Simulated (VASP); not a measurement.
# Tc: convergence, density of states

Tc, Fm-3m (no. 225), 1 atom in the cell. RevPBE; PAW potentials Tc_pv (PBE set). VASP 6.6.1.

Wanted: density of states by 0.5 eV bins within 4 %; centre of the states within 12 eV below the valence top within 0.01 eV; states at the Fermi level within 4 %.

What the run is for: density of states.

Caution: the series after EDIFF ran at its loose choice, so their scatter is partly unfinished convergence.

Centre of the states within 12 eV below the valence top: counted from the Fermi level.

POSCAR:
```
Tc
1.0
    0.0000000000      1.9500000000      1.9500000000
    1.9500000000      0.0000000000      1.9500000000
    1.9500000000      1.9500000000      0.0000000000
Tc
1
Direct
    0.0000000000      0.0000000000      0.0000000000
```

The series start from Plane-wave cutoff (eV): 300; k-point mesh: 16 × 16 × 16; Energy points (NEDOS): 2001; Occupations for the DOS: ISMEAR=-5; Electronic threshold (eV): 1e-6; Precision mode (PREC): Accurate. Each series keeps the choices made before it, and each single choice may use up half of a tolerance. Times cover all steps of a run.

## Plane-wave cutoff (eV)

| Plane-wave cutoff (eV) | Density of states by 0.5 eV bins, largest deviation against the largest value | Centre of the states within 12 eV below the valence top (eV) | States at the Fermi level (states/eV/atom) | Time (s) |
|---|---|---|---|---|
| 210 | 4.2 % | -2.728 | 1.216 | 5.0 |
| 260 | 0.18 % | -2.746 | 1.197 | 5.9 |
| 300 | 0.51 % | -2.749 | 1.194 | 5.9 |
| 340 | 0.4 % | -2.748 | 1.195 | 11 |
| 420 | 0.069 % | -2.747 | 1.196 | 11 |
| 520 (reference) | 0 % | -2.747 | 1.196 | 14 |

Chosen: 260, the loosest value from which every tighter one stays within half of the tolerance.

## k-point mesh

| k-point mesh | Density of states by 0.5 eV bins, largest deviation against the largest value | Centre of the states within 12 eV below the valence top (eV) | States at the Fermi level (states/eV/atom) | Time (s) |
|---|---|---|---|---|
| 7 × 7 × 7 | 16 % | -2.750 | 1.341 | 3.9 |
| 8 × 8 × 8 | 19 % | -2.718 | 0.9136 | 4.0 |
| 10 × 10 × 10 | 8.8 % | -2.743 | 1.158 | 4.4 |
| 13 × 13 × 13 | 5.6 % | -2.744 | 1.196 | 5.1 |
| 16 × 16 × 16 | 3.4 % | -2.746 | 1.197 | 5.9 |
| 19 × 19 × 19 | 2.7 % | -2.741 | 1.218 | 6.9 |
| 24 × 24 × 24 | 1.2 % | -2.740 | 1.228 | 10 |
| 28 × 28 × 28 | 0.9 % | -2.740 | 1.212 | 13 |
| 35 × 35 × 35 (reference) | 0 % | -2.739 | 1.212 | 21 |

Chosen: 24 × 24 × 24.

## Energy points (NEDOS)

| Energy points (NEDOS) | Density of states by 0.5 eV bins, largest deviation against the largest value | Centre of the states within 12 eV below the valence top (eV) | States at the Fermi level (states/eV/atom) | Time (s) |
|---|---|---|---|---|
| 301 | 2.1 % | -2.741 | 1.225 | 9.8 |
| 501 | 0.7 % | -2.745 | 1.228 | 9.8 |
| 1001 | 0.24 % | -2.746 | 1.226 | 9.8 |
| 2001 | 0.075 % | -2.740 | 1.228 | 10 |
| 4001 (reference) | 0 % | -2.740 | 1.227 | 10 |

Chosen: 2001.

## Occupations for the DOS

| Occupations for the DOS | Density of states by 0.5 eV bins, largest deviation against the largest value | Centre of the states within 12 eV below the valence top (eV) | States at the Fermi level (states/eV/atom) | Time (s) |
|---|---|---|---|---|
| ISMEAR=-5 | 0 % | -2.740 | 1.228 | 10 |
| ISMEAR=-4 | 0 % | -2.740 | 1.228 | 9.8 |
| ISMEAR=0 SIGMA=0.05 | 6 % | -2.725 | 1.109 | 9.0 |
| ISMEAR=0 SIGMA=0.1 | 5.6 % | -2.726 | 1.102 | 9.1 |
| ISMEAR=-15 SIGMA=0.025 | 0.052 % | -2.740 | 1.228 | 10 |
| ISMEAR=1 SIGMA=0.1 | 6.1 % | -2.725 | 1.113 | 8.9 |

Chosen: ISMEAR=-5; no other choice that stays within half of the tolerance saves 30 % of the time.

## Electronic threshold (eV)

| Electronic threshold (eV) | Density of states by 0.5 eV bins, largest deviation against the largest value | Centre of the states within 12 eV below the valence top (eV) | States at the Fermi level (states/eV/atom) | Time (s) |
|---|---|---|---|---|
| 0.001 | 0.011 % | -2.740 | 1.228 | 8.9 |
| 0.0001 | 0.011 % | -2.740 | 1.228 | 9.1 |
| 1e-5 | 0.0057 % | -2.740 | 1.228 | 9.4 |
| 1e-6 (reference) | 0 % | -2.740 | 1.228 | 10 |

Chosen: 0.001.

## Precision mode (PREC)

| Precision mode (PREC) | Density of states by 0.5 eV bins, largest deviation against the largest value | Centre of the states within 12 eV below the valence top (eV) | States at the Fermi level (states/eV/atom) | Time (s) |
|---|---|---|---|---|
| Normal | 0.0057 % | -2.740 | 1.228 | 7.0 |
| Accurate (reference) | 0 % | -2.740 | 1.228 | 8.9 |

Chosen: Normal.

## All choices together

| Input | Density of states by 0.5 eV bins, largest deviation against the largest value | Centre of the states within 12 eV below the valence top (eV) | States at the Fermi level (states/eV/atom) | Time (s) |
|---|---|---|---|---|
| the program's defaults in the DOS step but for cutoff and precision (naive) | 40 % | -2.678 | 0.9498 | 3.6 |
| chosen settings | 1.2 % | -2.740 | 1.228 | 7.0 |
| reference settings throughout | 0 % | -2.740 | 1.21 | 57 |

The tolerance is met.

## The input

INCAR.step1:
```
SYSTEM = Tc
GGA      = RE             ! functional
ISMEAR   = 1              ! smearing method
SIGMA    = 0.1            ! smearing width, eV
LWAVE    = .FALSE.        ! write WAVECAR
LCHARG   = .TRUE.         ! write CHGCAR
NBANDS   = 20             ! bands
PREC     = Normal         ! precision mode
LASPH    = .TRUE.         ! aspherical terms in the spheres
LREAL    = .FALSE.        ! projectors in reciprocal space
ALGO     = Normal         ! electronic algorithm
EDIFF    = 0.001          ! SCF threshold, eV
NELM     = 120            ! most SCF steps
GGA_COMPAT= .FALSE.      
ENCUT    = 260            ! plane-wave cutoff, eV
LMAXMIX  = 4              ! l up to which the mixer works
```

INCAR.step2, as INCAR.step1 but for:
```
- ISMEAR = 1
- SIGMA = 0.1
- LCHARG = .TRUE.
+ ISMEAR = -5
+ LCHARG = .FALSE.
+ NEDOS = 2001
+ LORBIT = 11
+ EMIN = -4.7285
+ EMAX = 20.2715
+ ICHARG = 11
```

KPOINTS.step1:
```
k-points
0
Gamma
  13 13 13
```

KPOINTS.step2:
```
Automatic mesh
0
Gamma
  24 24 24
  0 0 0
```

Commands (each step's output is kept before the next begins):
```
cat potpaw_PBE.64/Tc_pv/POTCAR > POTCAR
cp INCAR.step1 INCAR
cp KPOINTS.step1 KPOINTS
mpirun -np 1 vasp_std > vasp.out
cp INCAR.step2 INCAR
cp KPOINTS.step2 KPOINTS
mpirun -np 1 vasp_std > vasp.out
```

The chosen input took VASP 6.6.1 7.0 s on 1 core (Intel Xeon 6975P-C (Granite Rapids)), a shared host.

## An input that fails: tetrahedra on too few k points

VASP's message: IBZKPT: tetrahedron method fails for NKPT<4. NKPT = 1.

k mesh: 16 × 16 × 16 becomes 1 × 1 × 1.

Changes against the starting input:
```
(step 2)
- NELM = 120
+ NELM = 82
```
